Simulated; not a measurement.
Polymorphs of MgZr₄N₂

These are results of DFT PBE, scalar-relativistic, plane waves, PAW, not measurements. Settings: cutoff 420 eV, Γ-centred meshes spaced at most about 0.3 Å⁻¹, and about 0.25 Å⁻¹ or finer for metals (2π included), Gaussian smearing. No spin polarisation.

Formation energies are uncorrected and refer to the elements' standard structures at the same level (N₂ as a molecule).

Temperature and zero-point effects are left out. Only the structures computed here compete, so a lower one can exist. The k mesh leaves some 4 meV/atom of noise in the energy of each metallic cell.

Invented guesses were relaxed alike, and ends that match in structure were merged. ΔE counts from the first row. Coordination counts Mg or Zr atoms around N (for each partner element, those within 1.25 times its shortest distance or 1.15 times the sum of covalent radii, where it is the nearest in units of that sum or under 1.3). The ends were matched against large subsets of the Crystallography Open Database and the Materials Project, so a missing match doesn't prove that a structure is unreported.

| # | reached from | type and space group | atoms | Å³/atom | coordination | ΔE (meV/atom) | gap on mesh (eV) | in databases |
| --- | --- | --- | --- | --- | --- | --- | --- | --- |
| 1 | a cell proposed by chemical analogy | P6_3/mmc (No. 194) | 14 | 17.4 | N 6 | 0 | 0.00 | no match |
| 2 | a cell proposed by chemical analogy | P-3m1 (No. 164) | 7 | 17.3 | N 6 | 15 | 0.00 | no match |
| 3 | a cell proposed by chemical analogy | I4/mmm (No. 139) | 7 | 16.8 | N 6 | 17 | 0.00 | no match |
| 4 | a cell proposed by chemical analogy | R-3m (No. 166) | 7 | 17.3 | N 6 | 20 | 0.00 | no match |

The lowest: Space group P6_3/mmc (No. 194), hexagonal, a = 3.285 Å, c = 26.034 Å. Mg is surrounded by 6 Zr at 3.27 Å and 6 Mg at 3.28 Å; Zr on its first site has 3 N at 2.23 Å, 9 Zr at 3.13–3.28 Å and 3 Mg at 3.27 Å; Zr on its second site is surrounded by 3 N at 2.30 Å and 12 Zr at 3.13–3.32 Å; around N lie 6 Zr at 2.23–2.30 Å. Its energy over the elements is −1.02 eV/atom. It lies below the elements, which doesn't yet make it stable against other compounds or structures. An observed structure of this formula, if there is one, may be missing.

```
Mg Zr N
1.0
     3.28464    0.00000    0.00000
    -1.64232    2.84459    0.00000
     0.00000    0.00000   26.03368
Mg Zr N
2 8 4
Direct
  0.66667 0.33333 0.75000
  0.33333 0.66667 0.25000
  0.00000 0.00000 0.85217
  0.66667 0.33333 0.94765
  0.00000 0.00000 0.14783
  0.33333 0.66667 0.05235
  0.00000 0.00000 0.64783
  0.66667 0.33333 0.55235
  0.00000 0.00000 0.35217
  0.33333 0.66667 0.44765
  0.33333 0.66667 0.89734
  0.66667 0.33333 0.10266
  0.33333 0.66667 0.60266
  0.66667 0.33333 0.39734
```

The second: Space group P-3m1 (No. 164), trigonal, a = 3.274 Å, c = 13.077 Å. Mg has 6 Zr at 3.25 Å and 6 Mg at 3.27 Å; around Zr on its first site lie 3 N at 2.28 Å, 9 Zr at 3.15–3.27 Å and 3 Mg at 3.25 Å; Zr on its second site is surrounded by 3 N at 2.26 Å and 12 Zr at 3.15–3.34 Å; N is surrounded by 6 Zr at 2.26–2.28 Å. Counting Mg or Zr atoms around N, the first and the second both have N 6. Cells relaxed within their symmetry can be saddle points.

```yaml
crystal:
  lattice:
    - [3.27366, 0.00000, 0.00000]
    - [-1.63683, 2.83508, 0.00000]
    - [0.00000, 0.00000, 13.07711]
  atoms:
    - { symbol: Mg, position: [0.00000, 0.00000, 0.00000] }
    - { symbol: Zr, position: [0.66667, 0.33333, 0.79764] }
    - { symbol: Zr, position: [0.33333, 0.66667, 0.60514] }
    - { symbol: Zr, position: [0.33333, 0.66667, 0.20236] }
    - { symbol: Zr, position: [0.66667, 0.33333, 0.39486] }
    - { symbol: N, position: [0.00000, 0.00000, 0.70041] }
    - { symbol: N, position: [0.00000, 0.00000, 0.29960] }
```

Some types were kept out of the candidates beforehand, so the set may lack a known form.
